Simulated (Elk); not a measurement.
# Structure and magnetism of virtual metals along a row

Elk 11.2.3 (with local patches), all-electron APW+lo under PBE, scalar-relativistic bands without spin–orbit coupling, R·Kmax = 7.5, k spacing 0.17 Å⁻¹, smearing 0.05 to 0.08 eV. Each row is a metal of one kind of atom with the nuclear charge Z (fractional values are virtual atoms), in bcc, fcc and hcp (c/a = 1.62) at the volume given, which was set and not relaxed, so trends mix Z with V. N(EF) comes from the interpolated density of states. Between Z = 23.5 and 28.9 each structure takes the lower of its ferromagnetic and non-magnetic solutions, and antiferromagnetic order, which Cr and Mn prefer, wasn't tried; elsewhere spin is left out. Energies are extrapolated to zero smearing and carry up to 10 meV/atom of mesh noise.

```
    Z  V (Å³/atom)  fcc − bcc (meV/atom)  hcp − bcc (meV/atom)  moment bcc (μB)  moment fcc (μB)  N(EF) bcc (states/eV)  sphere radius (bohr)
20.00        39.64                   -14                    -8                –                –                   1.34                  2.60
20.50        33.45                    -3                    -9                –                –                   1.96                  2.60
22.25        16.42                    -2                   -18                –                –                   2.26                  2.49
22.69        14.69                   132                     ?                –                –                   2.09                  2.40
23.00        13.48                   252                   299                –                –                   1.87                  2.33
23.60        10.95                   532                     ?             0.00             0.00                   0.60                  2.17
30.00        15.15                     ?                   -65                –                –                   0.30                  2.42
30.33        15.44                   -95                   -54                –                –                   0.36                  2.44
31.29        19.00                   -13                     3                –                –                   0.43                  2.60
```

Problem. Give the missing entry: row "22.69", column "hcp − bcc (meV/atom)".

Solution. 160.

Problem. What belongs in the row "23.60", column "hcp − bcc (meV/atom)"?

Solution. 582.

Problem. What belongs in the row "30.00", column "fcc − bcc (meV/atom)"?

Solution. -63.

Timing: 30 timed runs behind this took 9 s to 6.9 min of wall time each (median 15 s), on one thread of various Arm Neoverse and Intel Xeon processors. Launch command: `OMP_NUM_THREADS=1 elk`. The hosts were shared, so the times are rough.
